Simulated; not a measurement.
The calculation used DFT PBE, scalar-relativistic, plane waves, PAW. Settings: cutoff 420 eV, Γ-centred meshes spaced at most about 0.3 Å⁻¹, and about 0.25 Å⁻¹ or finer for metals (2π included), Gaussian smearing. No spin polarisation.

Temperature and zero-point effects are left out.

Two relaxed structures of ScBSb3:

1.

```cif
data_structure
_symmetry_space_group_name_H-M 'R-3:H'
_symmetry_Int_Tables_number 148
_cell_length_a 7.6030
_cell_length_b 7.6030
_cell_length_c 13.3493
_cell_angle_alpha 90.000
_cell_angle_beta 90.000
_cell_angle_gamma 120.000
_cell_volume 668.28
loop_
_atom_site_label
_atom_site_type_symbol
_atom_site_symmetry_multiplicity
_atom_site_Wyckoff_symbol
_atom_site_fract_x
_atom_site_fract_y
_atom_site_fract_z
_atom_site_occupancy
Sc1 Sc 6 c 0.33333 0.66667 0.91068 1
B1 B 6 c 0.33333 0.66667 0.60494 1
Sb1 Sb 18 f 0.65293 0.72990 0.08525 1
```

2.

```cif
data_structure
_symmetry_space_group_name_H-M 'R-3c:H'
_symmetry_Int_Tables_number 167
_cell_length_a 8.7913
_cell_length_b 8.7913
_cell_length_c 10.0175
_cell_angle_alpha 90.000
_cell_angle_beta 90.000
_cell_angle_gamma 120.000
_cell_volume 670.50
loop_
_atom_site_label
_atom_site_type_symbol
_atom_site_symmetry_multiplicity
_atom_site_Wyckoff_symbol
_atom_site_fract_x
_atom_site_fract_y
_atom_site_fract_z
_atom_site_occupancy
Sc1 Sc 6 b 0.00000 0.00000 0.00000 1
B1 B 6 a 0.00000 0.00000 0.25000 1
Sb1 Sb 18 e 0.41001 0.33333 0.58333 1
```

**Question.** Which form is favoured at zero pressure, and by what margin per atom?

**Answer.** Cell 1 is lower, by 52 meV/atom. Cell 1 has space group R-3 (No. 148), 22.3 Å³/atom and no gap on its mesh; cell 2 has space group R-3c (No. 167), 22.3 Å³/atom and no gap. The shortest distance is 1.65 Å (B–B) in cell 1 and 2.26 Å (B–Sb) in cell 2. Cell 1 holds B–B pairs (shortest 1.65 Å); cell 2 holds Sb–Sb chains (shortest 3.04 Å). In cell 1, Sc has 1 B at 2.43 Å and 9 Sb at 3.07–3.22 Å; around B lie 1 B at 1.65 Å, 3 Sb at 2.42 Å and 1 Sc at 2.43 Å; Sb is surrounded by 1 B at 2.42 Å, 3 Sc at 3.07–3.22 Å, 1 B at 3.10 Å and 2 Sb at 3.11 Å. In cell 2, Sc is surrounded by 2 B at 2.50 Å and 12 Sb at 3.37–3.42 Å; around B lie 3 Sb at 2.26 Å and 2 Sc at 2.50 Å; Sb is surrounded by 1 B at 2.26 Å, 2 Sb at 3.04 Å and 4 Sc at 3.37–3.42 Å. Both come from invented guesses.

Spin–orbit coupling, which can matter for Sb, is left out. Cells relaxed within their symmetry can be saddle points.
